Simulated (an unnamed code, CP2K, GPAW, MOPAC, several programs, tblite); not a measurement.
**What each method gives for In2AsN (ordering on wurtzite)**

In2AsN, ordered on the wurtzite lattice (P3m1) with 4 atoms a cell, relaxed with r2SCAN in the unnamed code, was computed with several methods. Space group P3m1 (No. 156), trigonal; a = 3.886 Å, c = 6.572 Å in the conventional setting, 21.48 Å³ an atom. N has 4 In at 2.17–2.31 Å; As has 4 In at 2.54–2.65 Å; In has 1 N at 2.17 Å and 3 As at 2.54 Å; In has 3 N at 2.31 Å and 1 As at 2.65 Å. These are computed values for a spin-unpolarised cell that may be hypothetical; none is a measurement.

```
N As In
1.0
     3.88573    0.00000    0.00000
    -1.94286    3.36514    0.00000
     0.00000    0.00000    6.57232
N As In
1 1 2
Direct
  0.66667 0.33333 0.00192
  0.33333 0.66667 0.48987
  0.66667 0.33333 0.67231
  0.33333 0.66667 0.08590
```

Gaps and times are for a single point on this cell; volume and bulk modulus come from each method's own relaxation or energy curve at fixed shape, which is too stiff where a cell has free coordinates or axes. Times are rough, from shared hosts (Arm Neoverse V1), and each method has its own mesh and cell size. A double dagger marks a value from a curve with shape and coordinates held. A star marks a curve whose lowest point is an end point. PM6 (MOPAC), PM7 (MOPAC), GFN2-xTB (tblite) treat a cluster of cells at its zone centre, which samples few k points: where these miss a band edge, the gap comes out too large for that reason alone. Gaps from k meshes are read at a limited set of points (mesh, symmetry points, PBE's band edges), so each method's own least gap may be somewhat smaller. xTB and the PM methods were fitted mostly to molecules, and can miss a solid's gap by electronvolts. Minimal bases can be far off for gaps. d marks a direct gap, i an indirect one (no mark: not told apart), a dash a value that wasn't computed or didn't pass its checks.

```
                              method              kind      gap (eV)  own volume (Å³/atom)  bulk modulus (GPa)  atoms computed  processor time
light PBE (260 eV and a coarse mesh)  light plane-wave  overlap 0.41                     –                   –               4           2.9 s
                         PM6 (MOPAC)    semi-empirical          4.32                     –                   –              72               –
                         PM7 (MOPAC)    semi-empirical          5.59                     –                   –              72               –
                   GFN2-xTB (tblite)     tight binding          0.06                22.38‡                 51‡              72               –
                      PBE/SZV (CP2K)       small basis  overlap 0.20               23.42*‡                67*‡               4               –
                                 PBE         semilocal  overlap 0.44                 22.25                 72‡               4            21 s
              PBE/single zeta (GPAW)       small basis  overlap 0.31                     –                   –               4               –
                              r2SCAN         semilocal  overlap 0.40                 21.48                 85‡               4            46 s
                     PBE/DZVP (CP2K)       small basis  overlap 0.38                22.57‡                 71‡               4               –
```

Volumes against r2SCAN's: PBE +3.5 %.

Runs without a result: GFN1-xTB (tblite) (single point).

With PBE and r2SCAN the bands overlap or touch, or nearly. Semilocal functionals can close a real gap, so this doesn't show a metal; small gaps of other methods may in turn close between the points read or with spin-orbit coupling, and the solid may be a semimetal.

Spin-orbit coupling is left out, which matters wherever the heavy atoms make up the band edges.
